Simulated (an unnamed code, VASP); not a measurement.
Ga in VASP and in the unnamed code

Contents of INCAR:

```
SYSTEM = Ga
PREC = Accurate
ENCUT = 600
EDIFF = 1E-6
ISMEAR = 0
SIGMA = 0.1
LREAL = .FALSE.
LASPH = .TRUE.
NELM = 80
ALGO = Normal
ISIF = 3
LWAVE = .FALSE.
LCHARG = .FALSE.
GGA = PE
IBRION = 2
NSW = 90
EDIFFG = -0.04
```

Contents of KPOINTS:

```
Automatic mesh
0
G
  6 6 8
  0 0 0
```

The input POSCAR:

```
Ga
1.0
    2.8430202600      0.0000000000      0.0000000000
    0.0000000000      2.8430202600      0.0000000000
    0.0000000000      0.0000000000      2.1282275400
Ga
1
Direct
    0.0000000000      0.0000000000      0.0000000000
```

Input for the unnamed code:

```yaml
crystal:
  lattice:
    - [2.84302026, 0.0, 0.0]
    - [0.0, 2.84302026, 0.0]
    - [0.0, 0.0, 2.12822754]
  atoms:
    - { symbol: Ga, position: [0.0, 0.0, 0.0] }
basis:
  ecutwfc: 420
kpoints:
  mp_grid: { grid: [6, 6, 8] }
hamiltonian:
  xc: pbe
scf:
  occupations: { method: gaussian, width: 0.1 }
  lower_state_search: "off"
output:
  forces: true
  stress: true
  eigenvalues: true
relax:
  adjacent_minimum: "off"
  f_tol: 0.04
  max_steps: 70
  cell: { stress_tol: 0.4 }
```

Alike in both runs: task relaxation of cell and atoms; functional PBE; k mesh 6 × 6 × 8; occupations gaussian, width 0.1 eV; no spin polarisation.

```csv
,VASP,unnamed code
version,VASP 6.6.1,unnamed code
potentials or method,"VASP PAW PBE potentials, release 64 (Ga_d)","scalar-relativistic, plane waves, PAW"
plane-wave cutoff (eV),600,420
valence electrons in the cell,13,13
```

```tsv
	VASP	unnamed code	unnamed code less VASP
gap on the k mesh at the Fermi level, each at its own relaxed structure (eV)	none	none	-
relaxed volume (Å³/atom)	20.33	20.33	-0.003
relaxed cell length with the largest relative difference (Å)	2.658	2.661	+0.0030
energy change over the relaxation (meV/atom)	-677	-670	+6.7
```

A gap of «none» marks a metal or a gap that the smearing closes.

Caveats: the k mesh is coarse (spacing up to 0.37 Å⁻¹), so the values aren't converged; the volume moved by over 15 % (VASP).

How long it took:

- unnamed code: 11 s of wall time on 1 thread of an Arm Neoverse V1, started by `dft run input.yaml --threads 1 --pin off --max-ram 2048MiB --backend cpu --events-out ev --progress --plain --runs-dir out`.

Each time is that of a single run on a host shared with other jobs, which can slow it. The unnamed code's time covers its whole relaxation, of 12 steps. The unnamed code was a development build.
